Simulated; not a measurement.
Three fluorite compounds, relaxed with r2SCAN. Calculated for a static, non-magnetic cell.

```csv
compound,a (Å)
CaF2,5.439
PbF2,5.921
HgF2,5.547
```

Q: What is the misfit strain of a coherent CaF2 film on HgF2?

A: ε∥ = (a_sub − a_film)/a_film = (5.547 − 5.439)/5.439 = +1.99 %: the film is in tension in the plane. At this size it stays coherent only while very thin.

Q: By Vegard's law, which share x of PbF2 in (CaF2)₁₋ₓ(PbF2)ₓ matches the substrate?

A: (1 − x) × 5.439 + x × 5.921 = 5.547 gives x = (5.547 − 5.439)/(5.921 − 5.439) = 0.224.

Time and hardware: 14 timed runs behind this took 2.1 to 38 s of wall time each (median 7.4 s), on 2 to 4 threads of Arm Neoverse N1 or Intel Xeon at 2.5 GHz (Skylake/Cascade Lake). Shared hosts; development build.
